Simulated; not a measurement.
All numbers below come from DFT PBE, scalar-relativistic, plane waves, PAW. Settings: cutoff 420 eV, Γ-centred meshes spaced at most about 0.3 Å⁻¹, and about 0.25 Å⁻¹ or finer for metals (2π included), Gaussian smearing. No spin polarisation in the final relaxations.

These are static total energies at zero pressure. All come from trial cells, and lower structures may exist.

Question: Which of these relaxed structures of NaCuH4 is the lowest in energy?
1.

```
CELL_PARAMETERS angstrom
3.15715 0.00000 0.00000
0.00000 3.15715 0.00000
0.00000 0.00000 5.03775
ATOMIC_POSITIONS crystal
Na 0.00000 0.00000 0.00000
Cu 0.50000 0.50000 0.50000
H 0.50000 0.00000 0.33075
H 0.00000 0.50000 0.66925
H 0.50000 0.00000 0.66925
H 0.00000 0.50000 0.33075
```

2.

```
CELL_PARAMETERS angstrom
3.07532 -2.72411 0.00000
3.07532 2.72411 0.00000
-0.05933 0.00000 9.92953
ATOMIC_POSITIONS crystal
Na 0.99762 0.00238 0.75000
Na 0.00238 0.99762 0.25000
Cu 0.00000 0.50000 0.50000
Cu 0.50000 0.00000 0.00000
H 0.44161 0.08125 0.49998
H 0.49883 0.00199 0.84513
H 0.99801 0.50117 0.65487
H 0.08125 0.44161 0.99998
H 0.55839 0.91875 0.50002
H 0.50117 0.99801 0.15487
H 0.00199 0.49883 0.34513
H 0.91875 0.55839 0.00002
```

Answer: 2. It has space group C2/c (No. 15); the next, 1, with space group P4/mmm (No. 123), lies 259 meV/atom higher. Counting H atoms around Cu and Na (those within 1.25 times the shortest such distance or 1.15 times the sum of covalent radii), the lowest has Na 4, Cu 2 and the next has Na 8, Cu 8. The lowest holds H–H pairs as short as in free H₂ molecules (shortest 0.77 Å); in the next the shortest H–H distance is 1.71 Å. Even the lowest lies +0.06 eV/atom against the elements.

With hydrogen, zero-point motion can shift such differences by 10 meV/atom or more. Cells relaxed within their symmetry can be saddle points. The C2/c cell of NaCuH4 came from shaking the P4/mmm one. Some types were kept out of the candidates beforehand, so the set may lack a known form.

Cost: of two of the runs behind this (PBE cell relaxation; inputs of 6 to 12 atoms), the shorter took 11 s of wall time and the longer 49 s, on one thread of AMD EPYC 9R45 (Zen 5). Launch command: `dft run input.yaml --threads 1 --pin off --max-ram 2048MiB --backend cpu --events-out ev --progress --plain --runs-dir out`. The hosts were shared, so the times are rough. The program was a development build.
